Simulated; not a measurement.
A crystal relaxed with r2SCAN in a plane-wave code has space group P3m1 (No. 156) and a = 3.685 Å, c = 10.732 Å.

```
atom  site       x       y       z
   B    1b  0.3333  0.6667  0.0267
  Xx    1b  0.3333  0.6667  0.4891
  Xx    1c  0.6667  0.3333  0.2071
  Xx    1c  0.6667  0.3333  0.7705
   N    1b  0.3333  0.6667  0.1560
   N    1b  0.3333  0.6667  0.6989
   N    1c  0.6667  0.3333  0.4202
   N    1c  0.6667  0.3333  0.9815
```

With r2SCAN the valence top lies at L and the conduction bottom at Γ, 0.56 eV higher; the smallest vertical gap, at Γ, is 1.02 eV. The HSE06 gap is indirect, 1.08 eV (L to Γ), below the direct gap of 1.41 eV at Γ. The PBE gap is indirect, 0.43 eV (L to Γ), below the direct gap of 0.92 eV at Γ. Meshes: r2SCAN 12×12×4, HSE06 6×6×2, PBE 12×12×4.

**Question.** Which element is Xx?
A. Lu
B. La
C. Y
D. Sc

**Answer.** C. Xx is Y: an ordered 8-atom cell of Y3BN4 on the wurtzite lattice (P3m1) (no longer in that coordination). B is surrounded by 4 N at 1.39–2.18 Å; Y is surrounded by 4 N at 2.25 Å; Y is surrounded by 5 N at 2.20–2.42 Å; Y is surrounded by 4 N at 2.26 Å; N is surrounded by 1 B at 1.39 Å and 3 Y at 2.20 Å; N is surrounded by 4 Y at 2.25–2.26 Å; N is surrounded by 4 Y at 2.25–2.29 Å; N is surrounded by 3 B at 2.18 Å and 2 Y at 2.26–2.42 Å.

No spin polarisation. The prototype was imposed, so other structures may be more stable.

The meshes of the hybrids are coarse, so their gaps aren't converged to the digits shown.

Run times: 6 timed runs behind this (inputs of 8 atoms) took 14 s to 2.2 min of wall time each (median 56 s), on 4 threads of Intel Xeon Platinum 8259CL (Skylake/Cascade Lake). For example: PBE band structure, 14 s; r2SCAN single point, 19 s; r2SCAN relaxation, 47 s; PBE relaxation, 64 s; HSE06 single point, 2.2 min. Each time covers all that its run computed. The hosts were shared with other jobs. The program was a development build.
